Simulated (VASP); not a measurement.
Cu2O, 3 atoms in the cell. It takes space group Fm-3m (No. 225, cubic). The conventional cell has a = 5.023 Å, b = 5.023 Å, c = 5.023 Å, α = 90.00°, β = 90.00°, γ = 90.00°. Cu (site symmetry -43m) is surrounded by 4 O at 2.17 Å. O (site symmetry m-3m) has 8 Cu at 2.17 Å as nearest neighbours. The cell was built by a generator and needn't be a form met in nature.

| Quantity | Value |
| --- | --- |
| Program | VASP 6.6.1 |
| Task | relaxation of cell and atoms |
| Functional | PBE |
| Potentials or basis | VASP PAW PBE potentials, release 64 (Cu, O) |
| Cutoff | 600 eV |
| k mesh | 9 × 9 × 9 |
| Occupations | gaussian, width 0.05 eV |
| Spin | no spin polarisation |
| Further INCAR settings | ALGO = Normal; EDIFF = 1e-06; IBRION = 2; EDIFFG = -0.01; NSW = 40; ISIF = 3 |

Potentials or basis: VASP PAW PBE potentials, release 64 (Cu, O).

Run with:

```console
$ cat potpaw_PBE.64/Cu/POTCAR potpaw_PBE.64/O/POTCAR > POTCAR
$ mpirun -np 1 vasp_std > vasp.out
```

Hardware: 1 thread of Intel(R) Xeon(R) Platinum 8488C (Sapphire Rapids), on a shared host.

Task: How long does it take, and how much memory?

Result: It took 46 s on 1 thread of Intel(R) Xeon(R) Platinum 8488C (Sapphire Rapids), on a shared host, peak memory 0.16 GiB. Counts: scf iterations 34, k points 35, ion steps 3.
